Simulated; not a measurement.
# Candidate structures of ReSe2

Method: DFT, PBE, all-electron LAPW, scalar-relativistic.

Each cell is taken as listed (from a database or a relaxation; residual pressures are under 0.6 GPa and forces under 0.08 eV/Å), on meshes of about 0.2 Å⁻¹ spacing; energies are extrapolated to zero smearing, with no zero-point or thermal terms. Other structures, the observed one among them, may be missing from this set and lie lower. No run is spin-polarised.

Spin polarisation is left out, and whether a magnetic state lies lower isn't shown here.

No spin–orbit coupling, which matters for the heavy atoms here.

(1) Order the structures by energy per atom, lowest first, and give the differences.
A.
```cif
data_structure
_symmetry_space_group_name_H-M 'Fm-3m'
_symmetry_Int_Tables_number 225
_cell_length_a 6.0858
_cell_length_b 6.0858
_cell_length_c 6.0858
_cell_angle_alpha 90.000
_cell_angle_beta 90.000
_cell_angle_gamma 90.000
_cell_volume 225.40
loop_
_atom_site_label
_atom_site_type_symbol
_atom_site_symmetry_multiplicity
_atom_site_Wyckoff_symbol
_atom_site_fract_x
_atom_site_fract_y
_atom_site_fract_z
_atom_site_occupancy
Re1 Re 4 a 0.00000 0.00000 0.00000 1
Se1 Se 8 c 0.25000 0.75000 0.75000 1
```
(fluorite type, relaxed by us; 10×10×10 mesh on the primitive cell, smearing 0.03 eV, P = 0.0 GPa)
B.
Space group P-3m1 (No. 164). a = 3.176 Å, b = 3.176 Å, c = 7.745 Å, α = 90.00°, β = 90.00°, γ = 120.00°
```tsv
atom	site	symmetry	x	y	z
Re	1a	-3m.	0.0000	0.0000	0.0000
Se	2d	3m.	0.3333	0.6667	0.2298
```
(CdI2 type, relaxed by us; 11×11×6 mesh on the primitive cell, smearing 0.05 eV, P = 0.0 GPa)

## Answers

(1) B (0 meV/atom), A (219 meV/atom).

Time and hardware: of two timed runs behind this (inputs of 3 atoms), the shorter needed 36 s of wall time and the longer 38 s, on one thread of Intel Xeon Platinum 8559C (Emerald Rapids), where recorded. Launch command of the longer: `dft run input.yaml --threads 1 --pin off --max-ram 3072MiB --backend cpu --events-out ev --progress --plain --runs-dir out`. Some hosts were shared with other jobs. The program was a development build.
